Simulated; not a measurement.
## Structure optimisation: beryllium, fcc

Method: DFT, r2SCAN, plane waves (500 eV) with PAW, scalar-relativistic. (PAW data from PBE, frozen cores regenerated.)

k-point mesh 17×17×17, Fermi-Dirac smearing 0.1 eV, no spin polarisation. Cell and atoms relax.

Starting structure:

```
CELL_PARAMETERS angstrom
0.00000 1.59482 1.59482
1.59482 0.00000 1.59482
1.59482 1.59482 0.00000
ATOMIC_POSITIONS crystal
Be 0.00000 0.00000 0.00000
```

What cell does the relaxation end in?

Fm-3m with a = 3.159 Å; 7.88 Å³ per atom against 8.11 at the start (-2.8 %).

How much energy does the relaxation gain?

2.3 meV per atom.

Path of the relaxation (the plane waves are chosen anew near the end, which can shift the energy a little):

```tsv
step	E − E(final) (meV/atom)	V (Å³/atom)	P (GPa)	max force (eV/Å)
0	2.29	8.113	-3.20	0.000
1	0.47	7.989	-1.48	0.000
2	0.00	7.885	0.05	0.000
3	0.00	7.885	0.05	0.000
```

Timing: the r2SCAN relaxation behind this took 7 s (wall time) on one thread of Intel Xeon Platinum 8259CL (Skylake/Cascade Lake). The host was shared, so the time is rough. The program was a development build.
